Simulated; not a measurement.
# Li₈PbO₆: ¹⁷O NMR of the central transition

Cell: a COD entry whose atoms were relaxed with PBE, the cell held.

Space group R-3:H (No. 148); a = 5.5430, c = 15.6300 Å, γ = 120.00°.

```
site  Wyckoff  site symmetry       x       y       z
 Li1       6c             3.  0.0000  0.0000  0.3488
 Li3      18f              1  0.3165  0.3531  0.4545
  Pb       3a            -3.  0.0000  0.0000  0.0000
   O      18f              1  0.6806  0.6603  0.4177
```

One atom of each set is listed; the run and its k-mesh use a cell of 15 atoms with edges of 6.11, 6.11, 6.11 Å.

Method: Kohn–Sham DFT, r2SCAN, plane waves and PAW, scalar-relativistic, 500 eV cutoff, Γ-centred 5×5×5 k-points, Fermi–Dirac smearing 0.02 eV.

¹⁷O has I = 5/2 and Q = -25.58 mb (Pyykkö 2018); at 9.4 T its Larmor frequency is ν₀ = 54.3 MHz. Only the quadrupole interaction is simulated: positions count from each site's isotropic chemical shift, and J coupling is left out, as are shift anisotropy and dipolar coupling, which fast spinning averages.

**Question.** Simulate the second-order pattern (fast magic-angle spinning, Gaussian broadening 0.2 kHz) of site O (5 Li at 1.87–2.12 Å, 1 Pb at 2.21 Å).

**Answer.** The calculation gives C_Q = -4.17 MHz and η = 0.11, so ν_Q = 0.626 MHz and the centre of gravity lies at -35.6 ppm (-1.93 kHz).

```json
{"offset (kHz)": "-5.002", "height": "0"}
{"offset (kHz)": "-4.798", "height": "4"}
{"offset (kHz)": "-4.594", "height": "7"}
{"offset (kHz)": "-4.390", "height": "7"}
{"offset (kHz)": "-4.186", "height": "7"}
{"offset (kHz)": "-3.982", "height": "7"}
{"offset (kHz)": "-3.778", "height": "8"}
{"offset (kHz)": "-3.574", "height": "8"}
{"offset (kHz)": "-3.370", "height": "9"}
{"offset (kHz)": "-3.166", "height": "34"}
{"offset (kHz)": "-2.962", "height": "82"}
{"offset (kHz)": "-2.758", "height": "77"}
{"offset (kHz)": "-2.554", "height": "58"}
{"offset (kHz)": "-2.350", "height": "51"}
{"offset (kHz)": "-2.146", "height": "49"}
{"offset (kHz)": "-1.942", "height": "49"}
{"offset (kHz)": "-1.738", "height": "50"}
{"offset (kHz)": "-1.534", "height": "52"}
{"offset (kHz)": "-1.330", "height": "58"}
{"offset (kHz)": "-1.126", "height": "70"}
{"offset (kHz)": "-0.922", "height": "100"}
{"offset (kHz)": "-0.718", "height": "92"}
{"offset (kHz)": "-0.514", "height": "30"}
{"offset (kHz)": "-0.310", "height": "1"}
```

Without spin–orbit coupling the gradients at and beside Pb can be off by some per cent, at some sites by more.

Hardware: 1 thread of Intel Xeon Platinum 8488C (Sapphire Rapids) (x86_64; 2 cores open to the job, memory cap 2.5 GiB, no GPU), a shared host with a load of 0.3 a core. Wall time 24 s, CPU time 24 s, peak memory 0.94 GiB.
